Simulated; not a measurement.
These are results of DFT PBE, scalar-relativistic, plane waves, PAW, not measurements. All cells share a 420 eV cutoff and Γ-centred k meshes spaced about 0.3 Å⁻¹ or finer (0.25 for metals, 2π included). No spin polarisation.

Structures of BaMgF4, relaxed with PBE:

A. Space group Cmmm (No. 65), orthorhombic, a = 7.571 Å, b = 7.751 Å, c = 3.552 Å. Around Ba lie 6 F at 2.55–2.59 Å; around Mg lie 2 F at 1.95 Å and 4 F at 2.19 Å; F on a site of symmetry 2mm has 1 Mg at 1.95 Å and 2 Ba at 2.55 Å; around F on a site of symmetry m2m lie 2 Mg at 2.19 Å, 1 F at 2.57 Å and 1 Ba at 2.59 Å.

B. Space group I4_1/amd (No. 141), tetragonal, a = 8.013 Å, c = 7.278 Å. Ba is surrounded by 8 F at 2.66–2.76 Å and 2 Mg at 3.64 Å; around Mg lie 4 F at 1.89 Å and 2 Ba at 3.64 Å; F is surrounded by 1 Mg at 1.89 Å and 2 Ba at 2.66–2.76 Å.

With PBE the energies per atom relative to A are: B −93 meV.

Question: Does r2SCAN, as single points on these cells at 500 eV, keep the order?

Answer: The order stays B < A.

| cell | group | coarse PBE screen (meV/atom, to 10) | PBE, fine mesh (meV/atom) | r2SCAN at the PBE cell (meV/atom) | r2SCAN pressure (GPa) | gap PBE (eV) | gap r2SCAN (eV) |
| --- | --- | --- | --- | --- | --- | --- | --- |
| A | Cmmm | 0 | 0 | 0 | -2.0 | 5.78 | 6.45 |
| B | I4_1/amd | -90 | -93 | -84 | -1.7 | 6.41 | 7.08 |

Energies count from A, gaps are read on the mesh, and pressure is positive in compression.

Kohn–Sham gaps at this level usually fall short of measured ones. With atoms moved at random, A and B came back.

Wall-clock times, where recorded: r2SCAN single point (2 runs, 6 to 12 atoms), 11 to 21 s each on one thread; PBE cell relaxation (2 runs, 6 to 12 atoms), 35 to 59 s each on one thread; PBE phonon run, 4 min on 3 threads. They ran on Intel Xeon 6975P-C (Granite Rapids). This isn't a like-for-like benchmark. The hosts were shared, so the times are rough. The program was a development build.
